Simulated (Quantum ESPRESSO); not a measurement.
# Near-edge structure at the N K edge of BN (P6_3/mmc), part 2 of 4

Aim: the near-edge shape at the N K edge of BN (P6_3/mmc), and what the core hole does to it.

Quantum ESPRESSO 7.5; X-ray absorption near-edge structure, plane-wave PAW LDA, one-electron final states by a Lanczos continued fraction.

So far. Step 2 (The field without a hole): The mesh shows a gap of 4.10 eV, so the hole is first treated in a charged cell, without the excited electron. Step 3 (Spectrum without a core hole, N atom 1): Main maxima below 24 eV (height): 3.2 eV (0.81), 5.0 eV (0.80), 8.6 eV (1.53), 10.9 eV (0.88), 13.6 eV (1.21) and 16.3 eV (2.15).

The database entry behind the starting cell differs from later determinations by our own check (about 0.3 % short, minor phase), so it need not match the best structure at ambient conditions.

## Step 6: The atom with a core hole

Level of this step: all-electron atom with a core hole and its PAW potential, LDA, scalar-relativistic (Quantum ESPRESSO).

The frozen core must hold the hole, so the absorber gets a data set of its own.

N.lda-n-kjpaw-1sch.ld1.in reads:

```
&input
   title='N', zed=7., rel=1, iswitch=3, dft='PZ',
   config='1s1 2s2 2p4'
/
&inputp
   file_pseudopw='N.lda-n-kjpaw-1sch.UPF', author='',
   lpaw=.true.,
   pseudotype=3,
   lloc=-1,
   rcloc=1.2,
   which_augfun='PSQ',
   rmatch_augfun_nc=.true.,
   nlcc=.true.,
   new_core_ps=.true.,
   rcore=0.7,
   tm=.true.,
   zval=6,
   lgipaw_reconstruction=.true., use_paw_as_gipaw=.true.
/
4
2S  1  0  2.00  0.00  1.00  1.30  0.0
2S  1  0  0.00  2.00  1.00  1.30  0.0
2P  2  1  4.00  0.00  0.90  1.35  0.0
2P  2  1  0.00  0.05  0.90  1.35  0.0
```

Launch:

```
ld1.x < N.lda-n-kjpaw-1sch.ld1.in > N.lda-n-kjpaw-1sch.ld1.out
```

The log of the run:

```text
     [... banner and references ...]
PAW data will be used for GIPAW calculation
     --------------------------- All-electron run ----------------------------

     N
     scalar relativistic calculation

     atomic number is  7.00
     dft =PZ   lsd =0 sic =0 latt =0  beta=0.20 tr2=1.0E-14
     Exchange-correlation= PZ
                           (   1   1   0   0   0   0   0)
     mesh =1085 r(mesh) =  99.89202 a.u. xmin = -7.00 dx = 0.01250
     1 Ry =  13.60569312 eV, c = 137.03599908

     n l     nl                  e(Ry)          e(Ha)          e(eV)
     1 0     1S 1( 1.00)       -31.8956       -15.9478      -433.9621
     2 0     2S 1( 2.00)        -1.5336        -0.7668       -20.8657
     2 1     2P 1( 4.00)        -0.7138        -0.3569        -9.7113

     final scf error:  8.4E-15 reached in  29 iterations

     Etot =     -78.736597 Ry,     -39.368299 Ha,   -1071.265979 eV

     Ekin =      78.255213 Ry,      39.127607 Ha,    1064.716416 eV
     Encl =    -191.187980 Ry,     -95.593990 Ha,   -2601.244983 eV
     Eh   =      44.001144 Ry,      22.000572 Ha,     598.666061 eV
     Exc  =      -9.804974 Ry,      -4.902487 Ha,    -133.403472 eV

     normalization and overlap integrals

     s(1S/1S) =  1.000000  <r> =   0.2216  <r2> =    0.0661  r(max) =   0.1447
     s(1S/2S) = -0.000183
     s(2S/2S) =  1.000000  <r> =   1.2273  <r2> =    1.8348  r(max) =   0.9315
     s(2P/2P) =  1.000000  <r> =   1.2535  <r2> =    2.0803  r(max) =   0.8119

     ------------------------ End of All-electron run ------------------------

     --------------------- Generating PAW atomic setup --------------------

      Generating local potential from pseudized AE potential:
      Matching radius rcloc =   1.2000

[...]
(   1   1   0   0   0   0   0)
     mesh =1085 r(mesh) =  99.89202 a.u. xmin = -7.00 dx = 0.01250
     1 Ry =  13.60569312 eV, c = 137.03599908

     n l     nl                  e(Ry)          e(Ha)          e(eV)
[...]
final scf error:  8.4E-15 reached in  29 iterations

     Etot =     -78.736597 Ry,     -39.368299 Ha,   -1071.265979 eV

     Ekin =      78.255213 Ry,      39.127607 Ha,    1064.716416 eV
     Encl =    -191.187980 Ry,     -95.593990 Ha,   -2601.244983 eV
     Eh   =      44.001144 Ry,      22.000572 Ha,     598.666061 eV
     Exc  =      -9.804974 Ry,      -4.902487 Ha,    -133.403472 eV

     normalization and overlap integrals

     s(1S/1S) =  1.000000  <r> =   0.2216  <r2> =    0.0661  r(max) =   0.1447
     s(1S/2S) = -0.000183
     s(2S/2S) =  1.000000  <r> =   1.2273  <r2> =    1.8348  r(max) =   0.9315
     s(2P/2P) =  1.000000  <r> =   1.2535  <r2> =    2.0803  r(max) =   0.8119

     ------------------------ End of All-electron run ------------------------

     ---------------------- Testing the pseudopotential ----------------------

     N
     scalar relativistic calculation

     atomic number is  7.00   valence charge is  6.00
     dft = SLA  PZ   NOGX NOGC   lsd =0 sic =0 latt =0  beta=0.20 tr2=1.0E-14
     mesh =1085 r(mesh) =  99.89202 xmin = -7.00 dx = 0.01250

     n l     nl             e AE (Ry)        e PS (Ry)    De AE-PS (Ry)
     1 0     2S   1( 2.00)       -1.53360       -1.53361        0.00001
     2 1     2P   1( 4.00)       -0.71377       -0.71377        0.00001

     eps = 2.1E-17  iter =  4

     Etot =     -78.736597 Ry,     -39.368299 Ha,   -1071.265979 eV
     Etotps =   -33.992339 Ry,     -16.996170 Ha,    -462.489336 eV

     Ekin =      31.584090 Ry,      15.792045 Ha,     429.723436 eV
     Encl =     -82.557208 Ry,     -41.278604 Ha,   -1123.248041 eV
     Ehrt =      26.785749 Ry,      13.392875 Ha,     364.438688 eV
     Ecxc =      -9.804970 Ry,      -4.902485 Ha,    -133.403420 eV
     (Ecc =      -0.141364 Ry,      -0.070682 Ha,      -1.923351 eV)

     ---------------------- End of pseudopotential test ----------------------
```

Elapsed: 0.77 s, on 1 MPI rank of Intel Xeon Platinum 8488C (Sapphire Rapids), shared host; peak memory 0.12 GiB.

Removing the core electron and adding it to the valence shell costs the free atom 399.6 eV.

## Step 7: Supercell with FCH, N atom 1

The holes are 5.0 Å apart. The excited electron is left out and a uniform background balances the charge.

scf.in reads:

```
&control
   calculation='scf', prefix='x', pseudo_dir='../pp', outdir='tmp', tprnfor=.true.
/
&system
   ibrav=0, nat=16, ntyp=3, nbnd=36
   ecutwfc=46, ecutrho=370
   occupations='fixed'
   tot_charge=1
/
&electrons
   conv_thr=1.6e-07, electron_maxstep=120
   mixing_beta=0.5
/
ATOMIC_SPECIES
Nh 1.0 N.lda-n-kjpaw-1sch.UPF
N 1.0 N.lda-n-kjpaw.UPF
B 1.0 B.lda-n-kjpaw.UPF
CELL_PARAMETERS angstrom
  4.99648000 0.00000000 0.00000000
  -2.49824000 4.32707861 0.00000000
  0.00000000 0.00000000 6.63570000
ATOMIC_POSITIONS crystal
Nh   0.33333333 0.16666667 0.25000000
N    0.33333333 0.66666667 0.25000000
N    0.83333333 0.16666667 0.25000000
N    0.83333333 0.66666667 0.25000000
N    0.16666667 0.33333333 0.75000000
N    0.16666667 0.83333333 0.75000000
N    0.66666667 0.33333333 0.75000000
N    0.66666667 0.83333333 0.75000000
B    0.33333333 0.16666667 0.75000000
B    0.33333333 0.66666667 0.75000000
B    0.83333333 0.16666667 0.75000000
B    0.83333333 0.66666667 0.75000000
B    0.16666667 0.33333333 0.25000000
B    0.16666667 0.83333333 0.25000000
B    0.66666667 0.33333333 0.25000000
B    0.66666667 0.83333333 0.25000000
K_POINTS automatic
4 4 3 0 0 0
```

Launch:

```
OMP_NUM_THREADS=1 mpirun --oversubscribe --bind-to none -np 8 pw.x -nk 8 -in scf.in > scf.out
```

The log of the run:

```text
     [... banner and references ...]
[banner, memory and clock lines left out]
using ibrav=0 with symmetry is DISCOURAGED, use correct ibrav instead

     G-vector sticks info

     bravais-lattice index     =            0
     lattice parameter (alat)  =       9.4420  a.u.
     unit-cell volume          =     968.1492 (a.u.)^3
     number of atoms/cell      =           16
     number of atomic types    =            3
     number of electrons       =        64.00
     number of Kohn-Sham states=           36
     kinetic-energy cutoff     =      46.0000  Ry
     charge density cutoff     =     370.0000  Ry
     scf convergence threshold =      1.6E-07
     mixing beta               =       0.5000
     number of iterations used =            8  plain     mixing
     Exchange-correlation= SLA  PZ   NOGX NOGC
                           (   1   1   0   0   0   0   0)

     celldm(1)=   9.441979  celldm(2)=   0.000000  celldm(3)=   0.000000
     celldm(4)=   0.000000  celldm(5)=   0.000000  celldm(6)=   0.000000

     crystal axes: (cart. coord. in units of alat)
               a(1) = (   1.000000   0.000000   0.000000 )
               a(2) = (  -0.500000   0.866025   0.000000 )
               a(3) = (   0.000000   0.000000   1.328075 )

     reciprocal axes: (cart. coord. in units 2 pi/alat)
               b(1) = (  1.000000  0.577350 -0.000000 )
               b(2) = (  0.000000  1.154701  0.000000 )
               b(3) = (  0.000000 -0.000000  0.752970 )

     ../pp/N.lda-n-kjpaw-1sch.UPF
     Pseudo is Projector augmented-wave + core cor, Zval =  6.0
     Shape of augmentation charge: PSQ
     Using radial grid of 1085 points,  4 beta functions with:
                l(1) =   0
[...]
total energy              =    -316.38186414 Ry
     estimated scf accuracy    <       0.00000091 Ry

     iteration # 11     ecut=    46.00 Ry     beta= 0.50
     Davidson diagonalization with overlap
     ethr =  1.42E-09,  avg # of iterations =  2.5

     negative rho (up, down):  9.384E-03 0.000E+00

     End of self-consistent calculation

          k = 0.0000 0.0000 0.0000 (  5109 PWs)   bands (ev):

   -16.3957 -12.7479 -11.8551 -10.8555 -10.8555  -8.7530  -8.7530  -8.7156
    -7.3057  -7.3057  -5.2496  -3.2987  -3.2497  -3.2216  -3.2216  -2.2506
    -2.2506  -0.8863  -0.2852   1.0041   1.4512   1.4512   1.4936   1.5029
     1.5029   2.6106   2.6106   4.3275   4.3275   4.5346   4.6515   4.6515
     8.0487   8.0487   8.3538  10.2352

     [... bands of 7 further k-points ...]

     highest occupied, lowest unoccupied level (ev):     5.2755    8.0331

!    total energy              =    -316.38186428 Ry
     total all-electron energy =     -1236.733013 Ry
     estimated scf accuracy    <       0.00000011 Ry

     The total energy is the sum of the following terms:
     one-electron contribution =     -71.03778493 Ry
     hartree contribution      =      69.87175154 Ry
     xc contribution           =     -70.71256716 Ry
     ewald contribution        =    -152.69527185 Ry
     one-center paw contrib.   =     -91.80799188 Ry

     convergence has been achieved in  11 iterations

     negative rho (up, down):  9.384E-03 0.000E+00

     Forces acting on atoms (cartesian axes, Ry/au):

     atom    1 type  1   force =     0.00000000    0.00000000    0.00000000
     atom    2 type  2   force =     0.00003956    0.00002284    0.00000000
     atom    3 type  2   force =     0.00000000   -0.00004568   -0.00000000
[...]
atom   15 type  3   force =     0.07684247    0.04436502   -0.00000000
     atom   16 type  3   force =     0.00000000    0.00000000    0.00000000

     Total force =     0.153758     Total SCF correction =     0.000274

     XML data file, charge density, pseudopotentials, collected wavefunctions
```

Run time: 8.6 s. Hardware: 8 MPI ranks; peak memory 0.13 GiB.

Energy with the hole: -16826.610 eV, cores included.

[end of part 2 of 4]

[Banner, clock and machine lines of the logs are left out without a mark of their own.]

[Logs are printed without paths, hosts, clocks, repeated set-up lines and the standing remarks that a program may print on its own settings, such as how far it seeks lower states.]

[Hosts, paths, dates, database ids (printed as entryN), source tags and the programs' standing remarks are cut or masked in the printed files.]

[Lists of maxima count a maximum above −3 eV only where it reaches 4 % of the highest in the window and stands out from its surroundings by 2 % of it (1.5 % where it reaches 55 %); shoulders and weaker maxima are passed over, and of the rest the first, up to two pre-edge ones and the few strongest are named.]
